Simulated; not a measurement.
Method: DFT PBE, scalar-relativistic, plane waves, PAW. Cutoff 420 eV, Γ-centred meshes of about 0.25 Å⁻¹ or finer for metals and 0.3 Å⁻¹ for insulators (2π included), Gaussian smearing. No spin polarisation.

Structures of Ta4In3, relaxed with PBE:

A. Space group P6/mmm (No. 191), hexagonal, a = 5.470 Å, c = 5.273 Å. Ta on a site of symmetry 6mm has 1 Ta at 2.48 Å, 1 Ta at 2.79 Å, 6 In at 3.07 Å and 6 Ta at 3.39 Å; around Ta on a site of symmetry -6m2 lie 6 In at 3.07 Å, 3 Ta at 3.16 Å and 6 Ta at 3.39 Å; around In lie 4 In at 2.74 Å and 8 Ta at 3.07 Å.

B. Space group I4/mmm (No. 139), tetragonal, a = 3.265 Å, c = 28.671 Å. Ta on its first site is surrounded by 4 Ta at 2.85 Å, 4 In at 3.05 Å and 5 Ta at 3.26–3.29 Å; Ta on its second site has 8 Ta at 2.82–2.85 Å, 5 Ta at 3.26–3.29 Å and 1 In at 3.66 Å; around In on a site of symmetry 4mm lie 4 Ta at 3.05 Å, 4 In at 3.26 Å, 4 In at 3.55 Å and 1 Ta at 3.66 Å; In on a site of symmetry 4/mmm is surrounded by 4 In at 3.26 Å and 8 In at 3.55 Å.

With PBE the energies per atom relative to A are: B −259 meV.

Question: Does r2SCAN, as single points on these cells at 500 eV, keep the order?

Answer: The order stays B < A.

```csv
cell,group,"coarse PBE screen (meV/atom, to 10)","PBE, fine mesh (meV/atom)",r2SCAN at the PBE cell (meV/atom),r2SCAN pressure (GPa),gap PBE (eV),gap r2SCAN (eV)
A,P6/mmm,0,0,0,-3.1,0.00,0.00
B,I4/mmm,-240,-259,-195,-2.3,0.00,0.00
```

Energies count from A, gaps are read on the mesh, and pressure is positive in compression.

Even the lowest cell shown lies +0.15 eV/atom against the elements' standard structures at this level. These runs have no spin–orbit coupling, which can matter for Ta. Cells relaxed within their symmetry can be saddle points.

Wall time of the runs with 7 atoms in the input, where recorded: r2SCAN single point (2 runs), 19 s to 3 min each; PBE cell relaxation (2 runs), 54 s to 8.5 min each. They ran on one thread of Intel Xeon Platinum 8375C (Ice Lake). Launch command: `dft run input.yaml --threads 1 --pin off --max-ram 2560MiB --backend cpu --events-out ev --progress --plain --runs-dir out`. This isn't a like-for-like benchmark. The hosts were shared, so the times are rough. The program was a development build.
